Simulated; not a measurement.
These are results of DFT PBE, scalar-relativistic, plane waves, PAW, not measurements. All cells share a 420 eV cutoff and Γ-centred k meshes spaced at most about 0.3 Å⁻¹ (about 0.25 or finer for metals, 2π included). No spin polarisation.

All energies are static (0 K, no zero-point motion).

Question: Order these relaxed structures of ZrNb₂B₄ by energy, lowest first, with the energy over the lowest of them.
1.

```
CELL_PARAMETERS angstrom
-1.58265 1.69038 7.21271
1.58265 -1.69038 7.21271
1.58265 1.69038 -7.21271
ATOMIC_POSITIONS crystal
Zr 0.18661 0.18661 0.00000
Nb 0.82075 0.82075 0.00000
Nb 0.99935 0.49935 0.50000
B 0.43622 0.93622 0.50000
B 0.56191 0.06191 0.50000
B 0.62479 0.62479 0.00000
B 0.37036 0.37036 0.00000
```

2.

```
CELL_PARAMETERS angstrom
1.56895 0.90584 9.25037
-1.56895 0.90584 9.25037
0.00000 -1.81167 9.25037
ATOMIC_POSITIONS crystal
Zr 0.12164 0.12164 0.12164
Nb 0.99888 0.99888 0.99888
Nb 0.88279 0.88279 0.88279
B 0.39298 0.39298 0.39298
B 0.72571 0.72571 0.72571
B 0.27269 0.27269 0.27269
B 0.60530 0.60530 0.60530
```

3.

```
CELL_PARAMETERS angstrom
-1.58881 1.69342 7.12325
1.58881 -1.69342 7.12325
1.58881 1.69342 -7.12325
ATOMIC_POSITIONS crystal
Zr 0.00000 0.50000 0.50000
Nb 0.81385 0.81385 0.00000
Nb 0.18615 0.18615 0.00000
B 0.56569 0.06569 0.50000
B 0.43431 0.93431 0.50000
B 0.63387 0.63387 0.00000
B 0.36613 0.36613 0.00000
```

4.

```
CELL_PARAMETERS angstrom
1.56139 0.90147 9.30416
-1.56139 0.90147 9.30416
0.00000 -1.80294 9.30416
ATOMIC_POSITIONS crystal
Zr 0.00000 0.00000 0.00000
Nb 0.87800 0.87800 0.87800
Nb 0.12200 0.12200 0.12200
B 0.26939 0.26939 0.26939
B 0.60162 0.60162 0.60162
B 0.73061 0.73061 0.73061
B 0.39837 0.39837 0.39837
```

Answer: 3 (0 meV/atom), 1 (68 meV/atom), 4 (91 meV/atom), 2 (150 meV/atom). Forms: cell 3 Immm; cell 1 Imm2; cell 4 R-3m; cell 2 R3m. Counting B atoms around Nb and Zr (those within 1.25 times the shortest such distance or 1.15 times the sum of covalent radii, 1.27 where that leaves under three; a plus sign parts nearer from farther groups; a slash parts the counts of unlike sites): cell 3 has Zr 12, Nb 7; cell 1 has Zr 7, Nb 6+1/12; cell 4 has Zr 12, Nb 6; cell 2 has Zr 6, Nb 6/12. Cell 3 holds B–B chains (shortest 1.86 Å); cell 1 holds B–B chains (shortest 1.81 Å); cell 4 holds B–B nets (shortest 1.80 Å); cell 2 holds B–B nets (shortest 1.81 Å). All come from invented guesses.

For metals, differences of a few meV/atom aren't resolved. Cells relaxed within their symmetry can be saddle points. Some types were kept out of the candidates beforehand, so the set may lack a known form.
